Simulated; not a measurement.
Method: DFT PBE, scalar-relativistic, plane waves, PAW. All cells share a 420 eV cutoff and Γ-centred k meshes spaced about 0.3 Å⁻¹ or finer (0.25 for metals, 2π included). No spin polarisation.

These are static total energies at zero pressure.

Compare these two cells of Li3ZrN2, each relaxed at this level.

A.

Space group P-4m2 (No. 115). a = 3.622 Å, b = 3.622 Å, c = 5.201 Å, α = 90.00°, β = 90.00°, γ = 90.00°
```
atom  site  symmetry       x       y       z
  Li    1b      -4m2  0.5000  0.5000  0.0000
  Li    1c      -4m2  0.5000  0.5000  0.5000
  Li    1d      -4m2  0.0000  0.0000  0.5000
  Zr    1a      -4m2  0.0000  0.0000  0.0000
   N    2g      2mm. 0.0000  0.5000  0.2255
```

B.

Space group P-3m1 (No. 164). a = 3.309 Å, b = 3.309 Å, c = 5.738 Å, α = 90.00°, β = 90.00°, γ = 120.00°
| atom | site | symmetry | x | y | z |
| --- | --- | --- | --- | --- | --- |
| Li | 1b | -3m. | 0.0000 | 0.0000 | 0.5000 |
| Li | 2d | 3m. | 0.3333 | 0.6667 | 0.6647 |
| Zr | 1a | -3m. | 0.0000 | 0.0000 | 0.0000 |
| N | 2d | 3m. | 0.6667 | 0.3333 | 0.7500 |

Question: Which is lower in energy, and by how much?

Answer: B is lower, by 41 meV/atom. A has space group P-4m2 (No. 115), 11.4 Å³/atom and no gap on its mesh; B has space group P-3m1 (No. 164), 9.1 Å³/atom and no gap. Counting N atoms around Li and Zr (those within 1.25 times the shortest such distance or 1.15 times the sum of covalent radii; a plus sign parts nearer from farther groups; the shortest distance is added where it is long for a bond; a slash parts the counts of unlike sites), A has Li 4, Zr 4 and B has Li 3+1/6 from 2.4 Å, Zr 6. The denser one is the lower, and pressure would at first widen the difference. In A, Li on its first site has 4 N at 2.16 Å, 4 Zr at 2.56 Å and 2 Li at 2.60 Å; Zr is surrounded by 4 N at 2.16 Å, 6 Li at 2.56–2.60 Å and 4 Zr at 3.62 Å; around N lie 2 Li at 2.16 Å, 2 Zr at 2.16 Å and 4 Li at 2.31 Å; 2 more sites not described. In B, around Li on a site of symmetry -3m lie 6 Li at 2.13 Å, 6 N at 2.39 Å and 2 Zr at 2.87 Å; Zr has 6 N at 2.39 Å, 8 Li at 2.71–2.87 Å and 6 Zr at 3.31 Å; N is surrounded by 3 Li at 1.97 Å, 4 Li at 2.38–2.39 Å and 3 Zr at 2.39 Å; 1 more site not described. Both come from trial cells of a structure search, whose lowest cell (P4mm, 14.6 Å³/atom) lies 37 meV/atom below the lower of the two.

Trial moments fell under 0.15 μB along the way in P-4m2 and P-3m1; another start might hold them. With atoms moved at random, B came back. A had no clear such test and can be a saddle point. Some candidate types were left out of the draw beforehand, so a known form may be missing.

Wall time of the runs with 6 atoms in the input, where recorded: PBE single point (2 runs), 10 to 20 s each; PBE cell relaxation (3 runs), 60 to 94 s each. They ran on one thread of Intel Xeon at 2.7 GHz. Launch command: `dft run input.yaml --threads 1 --pin off --max-ram 2560MiB --backend cpu --events-out ev --progress --plain --runs-dir out`. This isn't a like-for-like benchmark. The hosts were shared, and the program was a development build.
